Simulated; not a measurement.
Single point with PBE, no spin polarisation. Cutoff 420 eV, PAW datasets, 8×8×4 Γ-centred k mesh, fermi-dirac filling (width 0.1 eV).

Computed maps in the lattice plane spanned by a (left to right, 4.14 Å, 13 points from zero) and b (bottom to top, 4.14 Å, 13 points from zero), 90° apart, at height 0.155 along c. The fields are smooth PAW ones with compensation charges, not the true ones near nuclei.

Valence density. Digits on a logarithmic scale: 0 up to 0.03 e/Å³, each further digit a factor of 1.6, 9 from 1.3 e/Å³ up:
```
3345799997543
4444579975444
5544556655445
7755455554557
9975545545579
9996555555699
9996555555699
9975545545579
7755455554557
5544556655445
4444579975444
3345799997543
3345799997543
```

ELF. Ten even steps from '0' (0.00) to '9' (0.46):
```
5543410014345
4444332233444
3345544445543
3435777777534
0134799997431
0024799997420
0024799997420
0134799997431
3435777777534
3345544445543
4444332233444
5543410014345
5543300003345
```

The cell is RbZn4As3. Which atoms lie within 0.2 Å of this plane, and where (fractions of a and b)?

Zn at (0.00, 0.50), Zn at (0.50, 0.00). The whole cell:
```
Rb Zn As
1.0
     4.14068    0.00000    0.00000
     0.00000    4.14068    0.00000
     0.00000    0.00000   10.47431
Rb Zn As
1 4 3
Direct
  0.00000 0.00000 0.50000
  0.00000 0.50000 0.15487
  0.50000 0.00000 0.15487
  0.00000 0.50000 0.84513
  0.50000 0.00000 0.84513
  0.50000 0.50000 0.28373
  0.50000 0.50000 0.71627
  0.00000 0.00000 0.00000
```

Origin: a known structure type with other elements, at an estimated volume, so it need not be a known compound.

The run behind this (8 atoms in its input) needed 1.8 min on one thread (processor not recorded). The program was a development build.
